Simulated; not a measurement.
Relaxing nickel (diamond)

The calculation used an electronic-structure code, DFT, revPBE, plane waves (420 eV) with PAW, scalar-relativistic. (PAW data from PBE, frozen cores regenerated.)

k-point mesh 11×11×11, Fermi-Dirac smearing 0.1 eV, no spin polarisation. Cell and atoms relax.

Starting structure:

```
Ni
1.0
     0.00000    2.45346    2.45346
     2.45346    0.00000    2.45346
     2.45346    2.45346    0.00000
Ni
2
Cartesian
  0.6134 0.6134 0.6134
  4.2936 4.2936 4.2936
```

What cell does the relaxation end in?

Fd-3m with a = 5.143 Å; 17.00 Å³ per atom against 14.77 at the start (15.1 %).

How much energy does the relaxation gain?

99.6 meV per atom.

Spin polarisation is off here; a magnetic state may lie lower.

The revPBE relaxation behind this (2 atoms in its input) took 10 s of wall time on 2 threads (processor not recorded). The program was a development build.
